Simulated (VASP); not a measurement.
Here is a VASP 6.6.1 calculation.

Contents of INCAR:

```
SYSTEM = C
  PREC = Accurate
  ENCUT = 520
  EDIFF = 1E-6
  ISMEAR = -1
  SIGMA = 0.03
  LREAL = .False.
  LASPH = .True.
  NELM = 80
  ALGO = Fast
  ISIF = 2
  LWAVE = .False.
  LCHARG = .False.
  GGA = PS
  NBANDS = 8
```

KPOINTS

```
regular mesh
0
Gamma
  16 16 16
  0 0 0
```

POSCAR

```
C
1.0
    0.0000000000      1.5221091981      1.5221091981
    1.5221091981      0.0000000000      1.5221091981
    1.5221091981      1.5221091981      0.0000000000
C
1
Direct
    0.0000000000      0.0000000000      0.0000000000
```

Potentials or basis: VASP PAW PBE potentials, release 64 (C).

Run with:

```bash
$ cat potpaw_PBE.64/C/POTCAR > POTCAR
$ mpirun -np 1 vasp_std > vasp.out
```

Problem. Estimate the band gap on the k mesh.

Solution. None (metal or under the smearing width).

Problem. What does it give for the pressure?

Solution. 0.0 GPa.

Caveat: the PAW data sets were made with another functional, which shifts forces and pressure a little.

The PBEsol single point behind this took 4.3 s of wall time on one MPI rank of Intel Xeon Platinum 8488C (Sapphire Rapids). The host was shared with other jobs, which can slow a run.
